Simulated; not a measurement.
Level of theory: DFT PBE, scalar-relativistic, plane waves, PAW. All cells share a 420 eV cutoff and Γ-centred k meshes spaced about 0.3 Å⁻¹ or finer (0.25 for metals, 2π included). Collinear spin where magnetic atoms keep a moment.

These are static total energies at zero pressure.

Compare these two cells of CaTi2N2, each relaxed at this level.

A. (no moments)

```
CELL_PARAMETERS angstrom
3.11163 0.00000 0.00000
-1.55582 2.69475 0.00000
0.00000 0.00000 7.95928
ATOMIC_POSITIONS crystal
Ca 0.33333 0.66667 0.63533
Ti 0.00000 0.00000 0.01798
Ti 0.66667 0.33333 0.30532
N 0.33333 0.66667 0.14998
N 0.00000 0.00000 0.45140
```

B. (ferromagnetic moments up to 0.4 μB)

```
CELL_PARAMETERS angstrom
3.42025 0.00000 0.00000
-1.71012 2.96202 0.00000
0.00000 0.00000 6.59093
ATOMIC_POSITIONS crystal
Ca 0.00000 0.00000 0.00000
Ti 0.33333 0.66667 0.63480
Ti 0.66667 0.33333 0.36520
N 0.66667 0.33333 0.72400
N 0.33333 0.66667 0.27601
```

Problem. Which is lower in energy, and by how much?

Solution. A is lower, by 223 meV/atom. A has space group P3m1 (No. 156), 13.3 Å³/atom and no gap on its mesh; B has space group P-3m1 (No. 164), 13.4 Å³/atom and no gap. Counting N atoms around Ca and Ti (those within 1.25 times the shortest such distance or 1.15 times the sum of covalent radii; a plus sign parts nearer from farther groups; a slash parts the counts of unlike sites), A has Ca 3, Ti 3/6 and B has Ca 6, Ti 3+1. Their magnetic states differ too. Both come from trial cells of a structure search, whose lowest cell (I4/mmm, 13.2 Å³/atom) lies 25 meV/atom below the lower of the two.

The magnetic state reached may not be the lowest. Trial moments fell under 0.15 μB along the way in P3m1; another start might hold them. With atoms moved at random, A came back. B had no clear such test and can be a saddle point. Some structure types and database cells were kept out of the candidates from the start, so a known form may be missing.

Time and hardware: 4 of the runs behind this (PBE cell relaxation; inputs of 5 atoms) needed 9 to 43 s of wall time each, on one thread of AMD EPYC 9R45 (Zen 5). Launch command: `dft run input.yaml --threads 1 --pin off --max-ram 2560MiB --backend cpu --events-out ev --progress --plain --runs-dir out`. The hosts were shared, and the program was a development build.
